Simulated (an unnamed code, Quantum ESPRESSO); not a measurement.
# MoW in the B2 ordering: electron–phonon coupling with Quantum ESPRESSO

Aim: mode couplings and λ of MoW in the B2 ordering by double-delta sums in Quantum ESPRESSO.

Method: DFT PBE, scalar-relativistic, plane waves, PAW, in the first sound run; inputs show where later runs differ, in the unnamed code and Quantum ESPRESSO 7.5.

This is a report of a sequence of runs, with most program output left out.

The structure was built from a prototype and need not be the compound's stable phase.

## 1. Set-up

It takes space group Pm-3m (No. 221, cubic). The conventional cell has a = 3.155 Å, b = 3.155 Å, c = 3.155 Å, α = 90.00°, β = 90.00°, γ = 90.00°. Mo has 8 W at 2.73 Å nearest. W has 8 Mo at 2.73 Å nearest. Farther neighbours are not listed.

## 2. Relaxation

The structure is brought to rest under this functional.

Contents of input.yaml:

```yaml
crystal:
  lattice:
    - [3.15501, 0.0, 0.0]
    - [0.0, 3.15501, 0.0]
    - [0.0, 0.0, 3.15501]
  atoms:
    - { symbol: Mo, position: [0.0, 0.0, 0.0] }
    - { symbol: W, position: [0.5, 0.5, 0.5] }
kpoints:
  mp_grid: { grid: [10, 10, 10] }
hamiltonian:
  xc: pbe
scf:
  occupations: { method: gaussian, width: 0.1 }
output:
  forces: true
  stress: true
  eigenvalues: true
relax:
  adjacent_minimum: "off"
  f_tol: 0.005
  max_steps: 80
  cell: { stress_tol: 0.05 }
```

The run is started by

```console
dft run input.yaml --threads 4 --pin off --max-ram 8192MiB --backend cpu --events-out ev --progress --plain --runs-dir out
```

The job ended after 3.2 s (4 threads of Arm Neoverse V1, shared host; peak memory 0.41 GiB).

Step by step:

```csv
step,energy less that of the first step (eV),largest force component (eV/Å),pressure (GPa),volume (Å³)
1,0.0000,0.0000,4.79,31.41
2,0.0371,0.0000,-10.43,33.23
3,-0.0074,0.0000,-0.29,31.96
4,-0.0075,0.0000,-0.01,31.93
5,-0.0077,0.0000,-0.01,31.93
```

The log counts 1 steps on a newly chosen plane-wave basis, not all of them marked here; energy and pressure can jump at such steps. Relaxation step 2 was tried and not accepted.

```csv
"conventional cell, symmetrised",before,after,change
a (Å),3.155,3.172,+0.6 %
b (Å),3.155,3.172,+0.6 %
c (Å),3.155,3.172,+0.6 %
volume (Å³/atom),15.70,15.96,+1.7 %
```

Final coordinates:

```cif
data_structure
_symmetry_space_group_name_H-M 'P 1'
_symmetry_Int_Tables_number 1
_cell_length_a 3.1724
_cell_length_b 3.1724
_cell_length_c 3.1724
_cell_angle_alpha 90.000
_cell_angle_beta 90.000
_cell_angle_gamma 90.000
_cell_volume 31.93
loop_
_atom_site_label
_atom_site_type_symbol
_atom_site_fract_x
_atom_site_fract_y
_atom_site_fract_z
_atom_site_occupancy
Mo1 Mo 0.00000 0.00000 0.00000 1
W2 W 0.50000 0.50000 0.50000 1
```

Numbers from this step:

```yaml
pressure: -0.009235 GPa
volume_per_atom: 15.96 Å³
metallic_on_mesh: yes
gap_on_the_k_mesh: 0 eV
```

The largest force is now zero by symmetry and the largest stress component 0.0092 GPa.

## 3. Ground state with pw.x

ph.x needs a tightly converged ground state on the same k mesh; the cell is that of the step before.

This step: DFT PBE, scalar-relativistic, plane waves, GBRV ultrasoft pseudopotentials (Quantum ESPRESSO 7.5).

Contents of pw.in:

```
 &control
    calculation='scf',
    prefix='x',
    outdir='./tmp',
    pseudo_dir='./pseudo',
    tprnfor=.true.,
    tstress=.true.,
 /
 &system
    ibrav=1,
    celldm(1)=5.99492599,
    nat=2,
    ntyp=2,
    ecutwfc=45.0,
    ecutrho=360.0,
    occupations='smearing',
    smearing='fd',
    degauss=0.00734986,
    nbnd=24,
 /
 &electrons
    conv_thr=1.0d-11,
    mixing_beta=0.5,
 /
ATOMIC_SPECIES
 Mo     95.9500  Mo.upf
 W     183.8400  W.upf
ATOMIC_POSITIONS crystal
 Mo     0.000000000   0.000000000   0.000000000
 W      0.500000000   0.500000000   0.500000000
K_POINTS automatic
 6 6 6 0 0 0
```

The run is started by

```console
OMP_NUM_THREADS=1 mpirun -n 4 pw.x -nk 4 -in pw.in > pw.x.log
```

This step gave:

| Quantity | Value |
| --- | --- |
| pressure | -1.731 GPa |

With these potentials, mesh and smearing the cell is at -1.7 GPa, so it is not at its own rest, or the cutoff leaves a Pulay stress.

## 4. Second program, linear response: Fermi–Dirac smearing of 0.1 eV

ph.x gives each mode's frequency and linewidth; λ of a mode follows from Gaussian double-delta sums over the k mesh, here at four widths.

Contents of ph.in:

```
phonons and couplings
 &inputph
    prefix='x',
    outdir='./tmp',
    tr2_ph=1.0d-15,
    fildyn='x.dyn',
    fildvscf='dvscf',
    ldisp=.true.,
    nq1=2,
    nq2=2,
    nq3=2,
    electron_phonon='simple',
    el_ph_ngauss=0,
    el_ph_sigma=0.00734986,
    el_ph_nsigma=4,
    alpha_mix(1)=0.5,
    amass(1)=95.95,
    amass(2)=183.84,
 /
```

The run is started by

```console
OMP_NUM_THREADS=1 mpirun -n 4 ph.x -nk 4 -in ph.in > ph.x.log
```

Numbers from this step:

```yaml
highest_frequency_solved_or_plainly_interpolated: 266.3 cm⁻¹
omega_log_against_width: 23.1, 23, 22.42, 21.19 meV, at widths 0.1 to 0.4 eV
```

As ph.x prints them, no sum rule imposed; at the zone centre the sum is no linewidth. Double-delta sums:

```csv
q1,q2,q3,star,mode,omega (meV),"lambda_q, sigma 0.1 eV","lambda_q, sigma 0.2 eV","lambda_q, sigma 0.3 eV","lambda_q, sigma 0.4 eV",half width at sigma 0.2 (meV)
0,0,0,1,1,0.3613,0,0,0,0,0
0,0,0,1,2,0.3613,0,0,0,0,0
0,0,0,1,3,0.3613,0,0,0,0,0
0,0,0,1,4,22.61,0,9.00e-4,0.0174,0.0514,6.20e-4
0,0,0,1,5,22.61,0,9.00e-4,0.0174,0.0514,6.20e-4
0,0,0,1,6,22.61,0,9.00e-4,0.0174,0.0514,6.20e-4
0,0,0.5,3,1,14.61,0.004,0.017,0.0293,0.0503,0.004715
0,0,0.5,3,2,14.61,0.004,0.017,0.0293,0.0503,0.004715
0,0,0.5,3,3,20.71,1.00e-4,0.0136,0.0353,0.0557,0.007568
0,0,0.5,3,4,20.71,1.00e-4,0.0136,0.0353,0.0557,0.007568
0,0,0.5,3,5,23.39,0.0095,0.0367,0.0423,0.0467,0.02601
0,0,0.5,3,6,33.01,0,0.0037,0.0135,0.024,0.00517
0,0.5,0.5,3,1,15.37,0,4.00e-4,0.0124,0.0657,1.24e-4
0,0.5,0.5,3,2,19.68,0,0.0015,0.0052,0.012,7.44e-4
0,0.5,0.5,3,3,19.68,0,0.0015,0.0052,0.012,7.44e-4
0,0.5,0.5,3,4,21.97,0,0.0113,0.0331,0.0744,0.007072
0,0.5,0.5,3,5,32.74,0,0.0046,0.0137,0.0197,0.00641
0,0.5,0.5,3,6,32.74,0,0.0046,0.0137,0.0197,0.00641
0.5,0.5,0.5,1,1,19.66,0.0666,0.2308,0.1835,0.1317,0.1156
0.5,0.5,0.5,1,2,19.66,0.0666,0.2308,0.1835,0.1317,0.1156
0.5,0.5,0.5,1,3,19.66,0.0666,0.2308,0.1835,0.1317,0.1156
0.5,0.5,0.5,1,4,29.06,0.0623,0.2159,0.1705,0.1191,0.2364
0.5,0.5,0.5,1,5,29.06,0.0623,0.2159,0.1705,0.1191,0.2364
0.5,0.5,0.5,1,6,29.06,0.0623,0.2159,0.1705,0.1191,0.2364
```

Mean over the q mesh without its centre; few wavevectors enter, so none of the widths can be taken as converged. Coupling constant λ, lambda against Gaussian width:

```csv
Gaussian width (eV),"coupling constant λ, lambda"
0.100,0.0628
0.200,0.245
0.300,0.267
0.400,0.316
```

λ runs from 0.0628 at 0.1 eV to 0.316 at 0.4 eV.

## 5. Second program, ground state

pw.in, as its differences from that of step 3:

```diff
@@ -13,4 +13,4 @@
     ntyp=2,
-    ecutwfc=45.0,
-    ecutrho=360.0,
+    ecutwfc=35.0,
+    ecutrho=280.0,
     occupations='smearing',
```

The run is started by

```console
OMP_NUM_THREADS=1 mpirun -n 4 pw.x -nk 4 -in pw.in > pw.x.log
```

Numbers from this step:

```
pressure : -2.332 GPa
```

With these potentials, mesh and smearing the cell is at -2.3 GPa; at this low cutoff most of that is Pulay stress.

## 6. Phonons and couplings with ph.x: Fermi–Dirac smearing of 0.1 eV

ph.in is that of step 4.

The run is started by

```console
OMP_NUM_THREADS=1 mpirun -n 4 ph.x -nk 4 -in ph.in > ph.x.log
```

Numbers from this step:

```
highest frequency, solved or plainly interpolated : 266.1 cm⁻¹
omega log against width                           : 23.09, 23.07, 22.48, 21.24 meV, at widths 0.1 to 0.4 eV
```

As ph.x prints them, no sum rule imposed; at the zone centre the sum is no linewidth. Double-delta sums:

```csv
q1,q2,q3,star,mode,omega (meV),"lambda_q, sigma 0.1 eV","lambda_q, sigma 0.2 eV","lambda_q, sigma 0.3 eV","lambda_q, sigma 0.4 eV",half width at sigma 0.2 (meV)
0,0,0,1,1,-0.5954,0,0,0,0,0
0,0,0,1,2,-0.5954,0,0,0,0,0
0,0,0,1,3,-0.5954,0,0,0,0,0
0,0,0,1,4,22.66,0,0.001,0.0175,0.0515,6.20e-4
0,0,0,1,5,22.66,0,0.001,0.0175,0.0515,6.20e-4
0,0,0,1,6,22.66,0,0.001,0.0175,0.0515,6.20e-4
0,0,0.5,3,1,14.66,0.0042,0.0169,0.0292,0.0502,0.004715
0,0,0.5,3,2,14.66,0.0042,0.0169,0.0292,0.0502,0.004715
0,0,0.5,3,3,20.72,1.00e-4,0.0136,0.0355,0.0559,0.00761
0,0,0.5,3,4,20.72,1.00e-4,0.0136,0.0355,0.0559,0.00761
0,0,0.5,3,5,23.48,0.01,0.0367,0.0421,0.0464,0.02622
0,0,0.5,3,6,33,0,0.0038,0.0136,0.0242,0.005294
0,0.5,0.5,3,1,15.41,0,4.00e-4,0.0124,0.0656,1.24e-4
0,0.5,0.5,3,2,19.74,0,0.0014,0.0051,0.0119,7.44e-4
0,0.5,0.5,3,3,19.74,0,0.0014,0.0051,0.0119,7.44e-4
0,0.5,0.5,3,4,21.97,0,0.0113,0.0331,0.0745,0.007072
0,0.5,0.5,3,5,32.75,0,0.0047,0.0138,0.0198,0.006576
0,0.5,0.5,3,6,32.75,0,0.0047,0.0138,0.0198,0.006576
0.5,0.5,0.5,1,1,19.77,0.0605,0.2259,0.181,0.1302,0.1144
0.5,0.5,0.5,1,2,19.77,0.0605,0.2259,0.181,0.1302,0.1144
0.5,0.5,0.5,1,3,19.77,0.0605,0.2259,0.181,0.1302,0.1144
0.5,0.5,0.5,1,4,29.02,0.0573,0.2141,0.1703,0.1192,0.2336
0.5,0.5,0.5,1,5,29.02,0.0573,0.2141,0.1703,0.1192,0.2336
0.5,0.5,0.5,1,6,29.02,0.0573,0.2141,0.1703,0.1192,0.2336
```

Mean over the q mesh without its centre; few wavevectors enter, so none of the widths can be taken as converged. Table of coupling constant λ, lambda by Gaussian width:

```csv
Gaussian width (eV),"coupling constant λ, lambda"
0.100,0.0585
0.200,0.242
0.300,0.266
0.400,0.315
```

λ runs from 0.0585 at 0.1 eV to 0.315 at 0.4 eV.

## 7. Coupling and resistivity: Fermi–Dirac smearing of 0.1 eV

A first run on coarse meshes.

This step: DFT PBE, scalar-relativistic, plane waves, PAW (unnamed code).

Contents of input.yaml:

```yaml
crystal:
  lattice:
    - [3.1723782135, 0.0, 0.0]
    - [0.0, 3.1723782135, 0.0]
    - [0.0, 0.0, 3.1723782135]
  atoms:
    - { symbol: Mo, position: [0.0, 0.0, 0.0] }
    - { symbol: W, position: [0.5, 0.5, 0.5] }
kpoints:
  mp_grid: { grid: [6, 6, 6] }
hamiltonian:
  xc: pbe
scf:
  occupations: { method: fermi_dirac, width: 0.1 }
output:
  eigenvalues: true
phonons:
  method: dfpt
  qmesh: [2, 2, 2]
  temperatures: { t_max: 1000, t_step: 50 }
  qpath:
    path:
      - [[0.0, 0.0, 0.0], [0.0, 0.5, 0.0], [0.5, 0.5, 0.0], [0.0, 0.0, 0.0], [0.5, 0.5, 0.5], [0.0, 0.5, 0.0]]
      - [[0.5, 0.5, 0.5], [0.5, 0.5, 0.0]]
    npoints: 10
  electrical_resistivity:
    mesh: [8, 8, 8]
    temperatures: [20.0, 50.0, 77.0, 100.0, 150.0, 200.0, 300.0, 400.0, 600.0, 800.0]
  electron_occupations: "off"
```

The run is started by

```console
dft run input.yaml --threads 4 --pin off --max-ram 8192MiB --backend cpu --events-out ev --progress --plain --runs-dir out
```

Elapsed: 22 s, on 4 threads; peak memory 0.69 GiB.

This step gave:

| Property | Result |
| --- | --- |
| zero point energy | 0.06564 eV/cell |
| share of imaginary modes in the plain interpolation between solved wavevectors | 0 |
| highest frequency, solved or plainly interpolated | 265.9 cm⁻¹ |
| Debye temperature (second moment) | 341 K |
| resistivity at 300 K | 7.09 μΩ cm |
| coupling constant λ | 0.345 |
| density of states at the Fermi level | 0.4992 states/eV a spin and cell |
| log mean phonon energy ħω_log | 20.84 meV |
| transport coupling constant λ_tr | 0.3114, 0.3114, 0.3114 (xx, yy, zz) |
| Drude plasma energy | 6.901, 6.901, 6.901 eV (xx, yy, zz) |
| resistivity times mean free path | 8.33, 8.33, 8.33 × 10⁻¹⁶ Ω m² (xx, yy, zz) |
| second-moment phonon energy ħω₂ | 22.37 meV, from the broadened α²F curve |
| coupling λ by branch | 0.061, 0.0386, 0.0497, 0.0831, 0.0633, 0.0493 (branches by rank of frequency) |

Solved on the 2×2×2 mesh alone; all other wavevectors are interpolated. Phonon branches along the path, in cm⁻¹:

```csv
point,branch 1,branch 2,branch 3,branch 4,branch 5,branch 6
Γ,0,0,0,182,182,182
halfway,78,78,138,177,177,225
X,118,118,167,167,188,266
halfway,121,141,166,172,227,264
M,124,159,159,177,264,264
halfway,100,125,150,175,215,231
Γ,0,0,0,182,182,182
halfway,134,134,145,215,222,222
R,158,158,158,234,234,234
halfway,138,145,159,211,223,257
X,118,118,167,167,188,266
jump to R,158,158,158,234,234,234
halfway,142,158,158,207,250,250
M,124,159,159,177,264,264
```

The Eliashberg function α²F has structure finer than the step of the table below, so its rows give means over 1 meV, whole bins alone (the curve runs from 0.129 to 32.8 meV). Peaks (meV: height): α²F 15.3: 0.247, 19.4: 0.326, 22.3: 0.602, 31.6: 0.224; α²F tr 15.3: 0.193, 19.4: 0.334, 22.3: 0.501, 31.6: 0.213.

The Eliashberg function α²F by phonon energy; means over each step:

```csv
phonon energy (meV),α²F,α²F tr
2,0,0
3,6.8e-5,1.5e-5
4,2.3e-4,1.1e-4
5,5.7e-4,3.1e-4
6,0.00148,8.0e-4
7,0.00241,0.00145
8,0.00360,0.00245
9,0.00531,0.00407
10,0.00866,0.00721
11,0.0139,0.0120
12,0.0212,0.0186
13,0.0355,0.0308
14,0.0802,0.0684
15,0.191,0.155
16,0.160,0.140
17,0.127,0.124
18,0.137,0.141
19,0.207,0.206
20,0.194,0.179
21,0.0973,0.0828
22,0.415,0.337
23,0.407,0.344
24,0.251,0.220
25,0.165,0.154
26,0.148,0.142
27,0.147,0.146
28,0.167,0.162
29,0.162,0.156
30,0.181,0.176
31,0.195,0.183
32,0.188,0.181
```

Resistivity, by row:

```csv
T (K),ρ_xx (μΩ cm),ρ_yy,ρ_zz,"ρ by Ziman's lowest order, mean","ρ by relaxation times, mean",within 2 % of the coarser mesh
20,0.001855,0.001855,0.001855,0.003575,0.002341,no
50,0.1838,0.1838,0.1838,0.2685,0.1993,no
77,0.7372,0.7372,0.7372,0.9169,0.7975,no
100,1.379,1.379,1.379,1.597,1.493,no
150,2.879,2.879,2.879,3.137,3.114,no
200,4.335,4.335,4.335,4.644,4.682,no
300,7.09,7.09,7.09,7.563,7.642,no
400,9.719,9.719,9.719,10.42,10.46,no
600,14.74,14.74,14.74,16.09,15.84,no
800,19.5,19.5,19.5,21.7,20.92,no
```

Some points of the scattering mesh along the symmetry lines, up to three branches each (those of largest λ), at most 39 rows; the frequencies are those of the scattering step, which can differ from the solved and plainly interpolated ones; single rows converge slowly. Mode couplings:

```csv
q1,q2,q3,branch,ħω (meV),λ_q,half width (meV)
0,0.375,0,3,21.18,0.143,0.1
0,0.375,0,4,21.18,0.143,0.1
0,0.375,0,6,31.52,0.0582,0.0907
0.25,0.5,0,1,14.98,0.0721,0.0254
0.25,0.5,0,4,21.31,0.0755,0.0537
0.25,0.5,0,5,28.11,0.0671,0.0831
0.5,0.5,0,1,15.35,0.152,0.0561
0.5,0.5,0,4,21.92,0.152,0.115
0.5,0.5,0,5,32.69,0.0332,0.0556
0.125,0.125,0,4,22.26,0.235,0.182
0.125,0.125,0,5,23.42,0.175,0.151
0.125,0.125,0,6,24.57,0.118,0.111
0.25,0.25,0.25,3,18.02,0.0453,0.0231
0.25,0.25,0.25,5,27.55,0.0364,0.0433
0.25,0.25,0.25,6,27.55,0.0364,0.0433
0.375,0.5,0.375,2,19.31,0.0422,0.0246
0.375,0.5,0.375,5,28.88,0.0387,0.0506
0.375,0.5,0.375,6,30.11,0.0446,0.0634
0.125,0.5,0.125,1,15.38,0.0893,0.0332
0.125,0.5,0.125,2,15.83,0.0589,0.0231
0.125,0.5,0.125,3,20.26,0.0573,0.0369
0.5,0.5,0.375,1,19.07,0.0444,0.0253
0.5,0.5,0.375,2,19.57,0.0487,0.0293
0.5,0.5,0.375,3,19.57,0.0487,0.0293
0.5,0.5,0,1,15.35,0.152,0.0561
0.5,0.5,0,4,21.92,0.152,0.115
0.5,0.5,0,5,32.69,0.0332,0.0556
```

Largest shares of lambda; single rows converge slowly. Strongest modes:

```csv
q1,q2,q3,star,branch,ħω (meV),λ_q,half width (meV)
0,0.125,0.25,24,4,21.88,0.1519,0.1141
0,0.125,0.25,24,5,23.52,0.149,0.1292
0.125,0.125,0.25,24,4,23.2,0.1471,0.1241
0.125,0.25,0.375,48,1,15.25,0.07175,0.02618
0.125,0.25,0.375,48,4,23.42,0.06007,0.05166
0,0.125,0.125,12,4,22.26,0.2348,0.1824
0,0.125,0.375,24,4,21.27,0.1085,0.07699
0.125,0.125,0.25,24,5,23.85,0.0983,0.0877
```

300 K. The cumulative share of the conductivity, along x by mean free path:

```csv
mean free path (nm),"cumulative share of the conductivity, along x"
3.16,0.00229
3.55,0.00328
3.98,0.00631
4.47,0.0107
5.01,0.0167
5.62,0.0226
6.31,0.0349
7.08,0.0667
7.94,0.132
8.91,0.221
10,0.379
11.2,0.395
12.6,0.447
14.1,0.508
15.8,0.566
17.8,0.703
19.9,0.922
```

Resistivity by mesh:

```csv
mesh,T (K),mean rho (μΩ cm)
8x8x8,20,0.001855
8x8x8,300,7.09
8x8x8,800,19.5
4x4x4,20,0.0011
4x4x4,300,9.454
4x4x4,800,26.01
```

Harmonic. Thermo, by row:

```csv
T (K),F_vib (meV/atom),S (J/mol-atom/K),C_V (J/mol-atom/K)
0,32.82,0,0
50,32.6,1.813,5.289
100,29.94,8.792,15.03
150,23.5,15.87,19.59
200,13.69,21.83,21.69
250,1.05,26.8,22.78
300,-13.96,31.01,23.41
350,-31,34.65,23.8
400,-49.8,37.85,24.06
450,-70.16,40.7,24.24
500,-91.93,43.26,24.37
550,-115,45.59,24.47
600,-139.1,47.72,24.55
650,-164.4,49.68,24.6
700,-190.6,51.51,24.65
750,-217.8,53.21,24.69
800,-245.7,54.8,24.72
850,-274.5,56.3,24.74
900,-304.1,57.72,24.76
950,-334.3,59.06,24.78
1000,-365.3,60.33,24.8
```

No LO-TO term; unit eigenvectors of the mass-weighted matrix. The modes at Γ (shares of kinetic energy by element, %):

```csv
mode,frequency (cm⁻¹),symmetry,Mo %,W %
1,0.0,T1u,34,66
2,0.0,T1u,34,66
3,0.0,T1u,34,66
4,181.6,T1u,66,34
5,181.6,T1u,66,34
6,181.6,T1u,66,34
```

Displacements in mode 4 (181.6 cm⁻¹), the largest set to 1:
```
Mo1  0.00 -0.03  1.00
W2   0.00  0.02 -0.52
```

By its own test the run is not converged in the mesh. λ = 0.345 and 7.09 μΩ cm at 300 K. The run's own test puts 33 % between its two finest meshes on the component of the resistivity at 300 K that moves most, so it is not converged. By the run's own test λ moves by 21 % between its two finest scattering meshes.

[end of part 1 of 2]

[Logs are printed without paths, hosts, clocks, repeated set-up lines and the standing remarks that a program may print on its own settings, such as how far it seeks lower states.]

[Hosts, paths, dates, database ids (printed as entryN), source tags and the programs' standing remarks are cut or masked in the printed files.]
